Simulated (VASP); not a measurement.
# Li: stacking-fault energies

Li, Fm-3m (no. 225), 12 atoms in the cell. PBE, tilted supercell; PAW potentials Li_sv (PBE set).

Layers: 12; Slip plane: (111); Slip vector: 1/6<112>.

## Input

INCAR.step1:
```
SYSTEM = Li
PREC     = Accurate       ! precision mode
ENCUT    = 750            ! plane-wave cutoff, eV
EDIFF    = 1E-7           ! SCF threshold, eV
ISMEAR   = 1              ! smearing method
SIGMA    = 0.15           ! smearing width, eV
ALGO     = Normal         ! electronic algorithm
LREAL    = .FALSE.        ! projectors in reciprocal space
LASPH    = .TRUE.         ! aspherical terms in the spheres
NELM     = 100            ! most SCF steps
LWAVE    = .FALSE.        ! write WAVECAR
LCHARG   = .FALSE.        ! write CHGCAR
IBRION   = 2              ! ionic algorithm
NSW      = 30             ! ionic steps
ISIF     = 3              ! what is computed and relaxed
EDIFFG   = -0.005         ! ionic threshold
KPAR     = 4             
```

INCAR.step2:
```
SYSTEM = Li
PREC     = Accurate       ! precision mode
ENCUT    = 800            ! plane-wave cutoff, eV
EDIFF    = 1E-6           ! SCF threshold, eV
ISMEAR   = 1              ! smearing method
SIGMA    = 0.05           ! smearing width, eV
ALGO     = Normal         ! electronic algorithm
LREAL    = .FALSE.        ! projectors in reciprocal space
LASPH    = .TRUE.         ! aspherical terms in the spheres
NELM     = 100            ! most SCF steps
LWAVE    = .FALSE.        ! write WAVECAR
LCHARG   = .FALSE.        ! write CHGCAR
KPAR     = 4            
NCORE    = 1             
```

INCAR.step3, as INCAR.step2 but for:
```
+ IBRION = 2
+ NSW = 20
+ EDIFFG = -0.02
```

KPOINTS.step1:
```
k-points
0
Gamma
  13 13 13
```

KPOINTS.step2:
```
Automatic mesh
0
Gamma
  15 15 2
  0 0 0
```

POSCAR.step1:
```
Li
1.0
    0.0000000000      2.2020000000      2.2020000000
    2.2020000000      0.0000000000      2.2020000000
    2.2020000000      2.2020000000      0.0000000000
Li
1
Direct
    0.0000000000      0.0000000000      0.0000000000
```

POSCAR.step2:
```
Li
1.0
    2.1571211980     -2.1571211980      0.0000000000
    0.0000000000      2.1571211980     -2.1571211980
   17.2569695841     17.2569695841     17.2569695841
Li
12
Direct
    0.6666666670      0.3333333330      0.0416666670
    0.0000000000      0.0000000000      0.1250000000
    0.3333333330      0.6666666670      0.2083333330
    0.6666666670      0.3333333330      0.2916666670
    0.0000000000      0.0000000000      0.3750000000
    0.3333333330      0.6666666670      0.4583333330
    0.6666666670      0.3333333330      0.5416666670
    0.0000000000      0.0000000000      0.6250000000
    0.3333333330      0.6666666670      0.7083333330
    0.6666666670      0.3333333330      0.7916666670
    0.0000000000      0.0000000000      0.8750000000
    0.3333333330      0.6666666670      0.9583333330
```

POSCAR.step3:
```
Li
1.0
    2.1571211980     -2.1571211980      0.0000000000
    0.0000000000      2.1571211980     -2.1571211980
   16.8974493844     17.4367296839     17.4367296839
Li
12
Selective dynamics
Direct
    0.6736111110      0.3368055560      0.0416666670  F F T
    0.0208333330      0.0104166670      0.1250000000  F F T
    0.3680555560      0.6840277780      0.2083333330  F F T
    0.7152777780      0.3576388890      0.2916666670  F F T
    0.0625000000      0.0312500000      0.3750000000  F F T
    0.4097222220      0.7048611110      0.4583333330  F F T
    0.7569444440      0.3784722220      0.5416666670  F F T
    0.1041666670      0.0520833330      0.6250000000  F F T
    0.4513888890      0.7256944440      0.7083333330  F F T
    0.7986111110      0.3993055560      0.7916666670  F F T
    0.1458333330      0.0729166670      0.8750000000  F F T
    0.4930555560      0.7465277780      0.9583333330  F F T
```

POSCAR.step4:
```
Li
1.0
    2.1571211980     -2.1571211980      0.0000000000
    0.0000000000      2.1571211980     -2.1571211980
   16.5379291848     17.6164897838     17.6164897838
Li
12
Selective dynamics
Direct
    0.6805555560      0.3402777780      0.0416666670  F F T
    0.0416666670      0.0208333330      0.1250000000  F F T
    0.4027777780      0.7013888890      0.2083333330  F F T
    0.7638888890      0.3819444440      0.2916666670  F F T
    0.1250000000      0.0625000000      0.3750000000  F F T
    0.4861111110      0.7430555560      0.4583333330  F F T
    0.8472222220      0.4236111110      0.5416666670  F F T
    0.2083333330      0.1041666670      0.6250000000  F F T
    0.5694444440      0.7847222220      0.7083333330  F F T
    0.9305555560      0.4652777780      0.7916666670  F F T
    0.2916666670      0.1458333330      0.8750000000  F F T
    0.6527777780      0.8263888890      0.9583333330  F F T
```

POSCAR.step5:
```
Li
1.0
    2.1571211980     -2.1571211980      0.0000000000
    0.0000000000      2.1571211980     -2.1571211980
   16.1784089851     17.7962498836     17.7962498836
Li
12
Selective dynamics
Direct
    0.6875000000      0.3437500000      0.0416666670  F F T
    0.0625000000      0.0312500000      0.1250000000  F F T
    0.4375000000      0.7187500000      0.2083333330  F F T
    0.8125000000      0.4062500000      0.2916666670  F F T
    0.1875000000      0.0937500000      0.3750000000  F F T
    0.5625000000      0.7812500000      0.4583333330  F F T
    0.9375000000      0.4687500000      0.5416666670  F F T
    0.3125000000      0.1562500000      0.6250000000  F F T
    0.6875000000      0.8437500000      0.7083333330  F F T
    0.0625000000      0.5312500000      0.7916666670  F F T
    0.4375000000      0.2187500000      0.8750000000  F F T
    0.8125000000      0.9062500000      0.9583333330  F F T
```

POSCAR.step6:
```
Li
1.0
    2.1571211980     -2.1571211980      0.0000000000
    0.0000000000      2.1571211980     -2.1571211980
   15.8188887854     17.9760099834     17.9760099834
Li
12
Selective dynamics
Direct
    0.6944444440      0.3472222220      0.0416666670  F F T
    0.0833333330      0.0416666670      0.1250000000  F F T
    0.4722222220      0.7361111110      0.2083333330  F F T
    0.8611111110      0.4305555560      0.2916666670  F F T
    0.2500000000      0.1250000000      0.3750000000  F F T
    0.6388888890      0.8194444440      0.4583333330  F F T
    0.0277777780      0.5138888890      0.5416666670  F F T
    0.4166666670      0.2083333330      0.6250000000  F F T
    0.8055555560      0.9027777780      0.7083333330  F F T
    0.1944444440      0.5972222220      0.7916666670  F F T
    0.5833333330      0.2916666670      0.8750000000  F F T
    0.9722222220      0.9861111110      0.9583333330  F F T
```

Commands (each step's output is kept before the next begins):
```
cat potpaw_PBE.64/Li_sv/POTCAR > POTCAR
cp INCAR.step1 INCAR
cp KPOINTS.step1 KPOINTS
cp POSCAR.step1 POSCAR
mpirun -np 4 vasp_std > vasp.out
rm WAVECAR CHG
cp INCAR.step2 INCAR
cp KPOINTS.step2 KPOINTS
cp POSCAR.step2 POSCAR
mpirun -np 4 vasp_std > vasp.out
rm WAVECAR CHG
cp INCAR.step3 INCAR
cp POSCAR.step3 POSCAR
mpirun -np 4 vasp_std > vasp.out
rm WAVECAR CHG
cp POSCAR.step4 POSCAR
mpirun -np 4 vasp_std > vasp.out
rm WAVECAR CHG
cp POSCAR.step5 POSCAR
mpirun -np 4 vasp_std > vasp.out
rm WAVECAR CHG
cp POSCAR.step6 POSCAR
mpirun -np 4 vasp_std > vasp.out
```

## Result

- Stable fault (mJ/m²): 7
- Highest of the places run (mJ/m²): 24
- Fault area a cell (Å²): 8.060

Energy along the slip:

| Share of the slip vector | mJ/m² |
|---|---|
| 0.00 | 0 |
| 0.25 | 13 |
| 0.50 | 24 |
| 0.75 | 17 |
| 1.00 | 7 |

Limits: the atoms relax along the third lattice vector alone, which leans a little with the slip; the slip tilts the cell and so moves its k mesh: in metals the stable fault's energy is sure to about 30 mJ/m² alone, so a small one isn't resolved.

VASP 6.6.1 took 1979 s on 4 cores (Intel Xeon 6975P-C (Granite Rapids)), a shared host.
